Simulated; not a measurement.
An input:

```yaml
crystal:
  lattice:
    - [2.9387128029, 0.0, 0.0]
    - [0.0, 2.9387128029, 0.0]
    - [0.0, 0.0, 2.9387128029]
  atoms:
    - { symbol: Zr, position: [0.0, 0.0, 0.0] }
hamiltonian:
  xc: pbesol
  pseudopotentials:
    kind: paw
    paw:
      Zr: "pseudopotentials/Zr.paw"
basis:
  ecutwfc: 420
  fft_grid_basis: typed
kpoints:
  mp_grid: { grid: [12, 12, 12], shift: [0, 0, 0] }
magnetization:
  spin_polarized: false
scf:
  occupations: { method: fermi_dirac, width: 0.1 }
  lower_state_search: "off"
output:
  stress: true
  write_density: true
  write_potential: true
  elf: true
  volumetric_format: npy
```

Output

```
Warning: the record states the generating functional pbe (its physics header spells it `PBE`), which answers neither for hamiltonian.xc's functional nor for the pbesol family's — results may be inconsistent (PPs are generated against a specific XC)
Engine: dft, aarch64-unknown-linux-gnu
Pseudopotentials: kind: paw
Pseudopotential: Zr, paw, valence charge 12, recommended cutoff 420 eV (normal) 
Functional definition: PBEsol
  exchange = pbesol_x
  correlation = pbesol_c
Crystal: 1 atoms, lattice volume = 25.379 Å³
Basis set: ecut = 420 eV, 485 PW (Γ)
Bands: 10, of which v1, the nominal top of the filled ones, is band 6 counted from 1 (5 counted from 0)
Symmetry: 48 space group operations
Space group: Pm-3m (ITA 221), of the structure as read, at distance tolerance 2.9e-5 Å
k-points: 84 of 1728
Non-local potential: Zr, projectors of the file, l = 0: 3, l = 1: 2, l = 2: 2, l = 3: 2
PAW form: soft (Blöchl's): semilocal exchange-correlation on the pseudo side does not see the compensation charge
PAW frozen core: Zr, regenerated for the run's functional, and the local potential with it (the file was generated under x = pbe(κ = 0.804, μ = 0.2195149727645171), c = pbe(β = 0.06672455060314922))
PAW one-centre angular grid: Zr, 590 points (default); XC on 64 Gauss nodes
Initial density: superposition of atomic densities (neutral atoms: chi_scale 0, normalization atom), corrected by the library's trained network
Initial wavefunctions: pseudopotential atomic-orbital guess
Functional: x = pbesol(κ = 0.804, μ = 0.12345679012345678), c = pbesol(β = 0.046)
SCF iter   1: F=—  HF=-4127.752571 eV  |F-HF|=—  |Δ(HF+E_count)|=         —  Δρ=3.64e-3  dr2=3.51e-3  ethr=1.77e-3  ⟨swp⟩=5.0  Hψ=4723  notcnv=0
SCF iter   2: F=—  HF=-4127.751715 eV  |F-HF|=—  |Δ(HF+E_count)|=   8.56e-4  Δρ=2.33e-3  dr2=1.44e-3  ethr=2.93e-5  ⟨swp⟩=1.0  Hψ=1512  notcnv=0
SCF iter   3: F=—  HF=-4127.751629 eV  |F-HF|=—  |Δ(HF+E_count)|=   8.58e-5  Δρ=2.50e-4  dr2=1.08e-5  ethr=1.20e-5  ⟨swp⟩=2.1  Hψ=1009  notcnv=0
SCF iter   4: F=—  HF=-4127.751627 eV  |F-HF|=—  |Δ(HF+E_count)|=   1.64e-6  Δρ=3.31e-5  dr2=2.51e-7  ethr=8.99e-8  ⟨swp⟩=2.4  Hψ=1210  notcnv=0
iter 5 did not close the SCF: its close was put off for the readings that it lacked (scf_convergence_deferred on its scf_iter line)
SCF iter   5: F=-4127.751627 eV  HF=-4127.751627 eV  |F-HF|=5.24e-9  |Δ(HF+E_count)|=   3.83e-8  Δρ=8.84e-6  dr2=1.36e-8  ethr=2.09e-9  ⟨swp⟩=2.2  Hψ=1249  notcnv=0
SCF iter   6: F=-4127.751627 eV  HF=-4127.751627 eV  |F-HF|=1.67e-10  |Δ(HF+E_count)|=   2.92e-9  Δρ=1.98e-6  dr2=3.89e-10  ethr=1.13e-10  ⟨swp⟩=4.9  Hψ=3997  notcnv=0
SCF 1 converged in 6 iterations: F = -4127.751627 eV  dr2 = 3.89e-10
SCF converged after 6 iterations
Free energy (F): -4127.751627 eV
Harris-Foulkes:  -4127.751627 eV  (|F-HF|=1.67e-10)
Internal energy: -4127.681740 eV  (E = F + TS)
E sigma→0 (E₀):  -4127.716684 eV
Entropy (-TS):   -0.069887 eV (-69.887 meV/atom)
Fermi energy:    12.209973 eV
--- Per-component energies (eV) ---
  E_band       = -114.823815
  E_kinetic    = 332.559286
  E_local      = -706.392889  (includes V_loc(G=0)·N_el)
  E_nonlocal   = 83.824811
  E_hartree    = 223.329255
  E_xc         = -159.487687
  E_vxc        = -189.115457  (∫ρ·V_xc dr)
  E_paw        = -2900.684994  (= ΣΔE_a)
  E_vpaw       = -82.357893  (= ΣTr[D̂ρ^β])
  E_aug_tail   = 0.000024  (compensation charges beyond the density's cutoff)
  E_ewald      = -1000.995266
  E_core_change = 0.165720  (= ΣΔE_core)
  E_smearing   = -0.069887  (= −TS)
  E_closure    = -0.000000  (closes the sum)
  Σ components = -4127.751627   (vs F -4127.751627, Δ=0.00e0)
--- Stress (GPa, compression-positive) ---
       -4.600756       0.000000       0.000000
        0.000000      -4.600756       0.000000
       -0.000000       0.000000      -4.600756
  P = ⅓ Tr σ = -4.6008 GPa (-46.008 kbar)
--- Band table (eV; the first three rows and the last of 84) ---
  k-point 0: bands = ["-36.3621", "-13.8532", "-13.8532", "-13.8532", "7.2035", "10.6045", "10.6045", "17.6184", "17.6184", "17.6184"]
  k-point 1: bands = ["-36.3535", "-13.9339", "-13.8464", "-13.8464", "7.3733", "10.6526", "10.7788", "17.3254", "17.3254", "17.6381"]
  k-point 2: bands = ["-36.3300", "-14.1495", "-13.8278", "-13.8278", "7.8367", "10.7880", "11.2724", "16.6422", "16.6422", "17.6923"]
  k-point 83: bands = ["-35.9857", "-14.6601", "-14.6601", "-14.6601", "10.7740", "10.7740", "10.7740", "18.7888", "19.7335", "19.7335"]
```

Run time: the PBEsol equation of state behind this needed 1.1 s of wall time on 2 threads of Arm Neoverse V1. The host was shared, and the program was a development build.
